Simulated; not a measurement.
Relaxing manganese (beta-Sn type)

Computed with an electronic-structure code, DFT, BLYP, plane waves (420 eV) with PAW, scalar-relativistic. The PAW files were generated under PBE, with cores re-solved for the functional.

k-point mesh 14×14×10, Fermi-Dirac smearing 0.1 eV, no spin polarisation. Cell and atoms relax.

Starting structure:

```xyz
2
Lattice="-2.2439 2.2439 1.2251 2.2439 -2.2439 1.2251 2.2439 2.2439 -1.2251" Properties=species:S:1:pos:R:3 pbc="T T T"
Mn    0.0000    0.0000    0.0000
Mn    0.0000    2.2439    0.6126
```

What cell does the relaxation end in?

P6_3/mmc with a = 2.516 Å, c = 4.052 Å (c/a = 1.610); 11.11 Å³ per atom against 12.34 at the start (-9.9 %).

The cell has left the beta-Sn structure type; it ends in P6_3/mmc.

How much energy does the relaxation gain?

512.0 meV per atom.

The k-point mesh keeps fewer symmetry operations than the starting structure has, so the cell can leave it.

Spin polarisation is off here; a magnetic state may lie lower.

Time and hardware: the BLYP relaxation behind this (2 atoms in its input) needed 2.4 min of wall time on 2 threads of Intel Xeon Platinum 8488C (Sapphire Rapids). The host was shared, so the time is rough. The program was a development build.
